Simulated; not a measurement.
Method: DFT PBE, scalar-relativistic, plane waves, PAW. All cells share a 420 eV cutoff and Γ-centred k meshes spaced at most about 0.3 Å⁻¹ (about 0.25 or finer for metals, 2π included). No spin polarisation.

These are static total energies at zero pressure.

Two forms of ScTa2 were relaxed alike.

A.

```xyz
3
Lattice="0.0000 3.2152 3.2152 3.2152 0.0000 3.2152 3.2152 3.2152 0.0000" Properties=species:S:1:pos:R:3 pbc="T T T"
Sc    0.0000    0.0000    0.0000
Ta    4.8228    4.8228    4.8228
Ta    1.6076    1.6076    1.6076
```

B.

```xyz
3
Lattice="3.8445 0.0000 0.0000 0.0000 3.8445 0.0000 0.0000 0.0000 4.9750" Properties=species:S:1:pos:R:3 pbc="T T T"
Sc    0.0000    0.0000    2.4875
Ta    1.9223    1.9223    0.0000
Ta    1.9223    1.9223    2.4875
```

Question: Which form is favoured at zero pressure, and by what margin per atom?

Answer: A is lower, by 51 meV/atom. A has the fluorite type, space group Fm-3m (No. 225), 22.2 Å³/atom and no gap on its mesh; B has space group P4/mmm (No. 123), 24.5 Å³/atom and no gap. Counting all near atoms (those within 1.25 times the shortest distance at each site; a plus sign parts nearer from farther groups; a slash parts the counts of unlike sites), A has Sc 8, Ta 4+6 and B has Sc 4, Ta 2/6. The denser one is the lower, and pressure would at first widen the difference. Even the lower one lies +1.46 eV/atom against the reference forms of the elements (uncorrected), so neither is stable at this level. Both come from invented guesses. The lowest form computed isn't among them: it has space group P6/mmm (No. 191), 19.9 Å³/atom and lies 1.29 eV/atom below the best shown.

Spin–orbit coupling, which can matter for Ta, is left out. Cells relaxed within their symmetry can be saddle points. Some candidate types were left out of the draw beforehand, so a known form may be missing.
